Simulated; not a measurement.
**The Th–S convex hull from a few structure types**

Method: r²SCAN, scalar-relativistic; spin polarisation where moments were expected; PAW, 500 eV, Gaussian smearing of 0.05 eV.

Each composition is taken in the lowest of the structure types tried and kept, relaxed to zero pressure.

Which of these cells lie on the convex hull that they form with the elements, and how far above it do the rest lie?
- ThS, the rocksalt start (final group Fm-3m), E_f = -2.036 eV/atom
- Th2S3, the Bi2Te3-type start (final group R-3m), E_f = -2.062 eV/atom
- ThS2, the fluorite start (final group Fm-3m), E_f = -2.311 eV/atom

On the hull of this list: ThS, ThS2.
```tsv
phase	started as	fraction of S	E_f (eV/atom)	above this hull (meV/atom)	V (Å³/atom)	gap (eV)
ThS	rocksalt	0.500	-2.036	0	23.41	metal
Th2S3¶	Bi2Te3-type	0.600	-2.062	139	28.03	metal
ThS2	fluorite	0.667	-2.311	0	24.84	2.93
```

Worked for Th2S3 (fraction 0.600): its neighbours on the hull are ThS (0.500) and ThS2 (0.667). By the lever rule a mixture of the same composition has 40 % of its atoms in ThS and 60 % in ThS2, with energy 2/5 × (-2.036) + 3/5 × (-2.311) = -2.2010 eV/atom. Th2S3 in this structure (Bi2Te3-type start) has -2.062 eV/atom, so at 0 K this cell would gain 139 meV/atom by parting into the two, although it is stable against the elements. The deepest point listed is ThS2, at -2.31 eV/atom (-223 kJ per mole of atoms). The structure known for ThS2 (cotunnite) was run too and lies 13 meV/atom above the cell listed, so this level misorders the two or the listed one is a form of its own.

The heights belong to these structures, most of them trial ones, not to the formulas: a lower structure of the same formula would bring its entry down, perhaps onto the hull, while missing compounds would lift the others. So a place on this hull is no proof of stability, nor a place above it proof that the compound can't form. ¶ A cell of separate layers, chains or molecules: without a dispersion correction their spacing is ill-determined, and with it the volume and the energy against dense forms. Spin–orbit coupling is left out, which matters for the heaviest elements here. The PAW datasets were made for PBE. Gaps are (generalised) Kohn–Sham gaps. Semilocal functionals put them too low, often by a third to a half, so a small gap or a slight overlap here can be a sizeable gap in the solid. E_f is the formation energy from the elements run alike, at 0 K, without zero-point energy or dispersion between the molecules, chains or layers of the solid elements; it is good to about 0.01 eV/atom as a calculation.

All runs used the PAW datasets of the set soft_2.

Timing: 14 timed runs behind this (r2SCAN single point; inputs of 2 to 12 atoms) took 2.3 to 34 s of wall time each (median 7.9 s), on 2 to 8 threads (processor not recorded). The program was a development build.
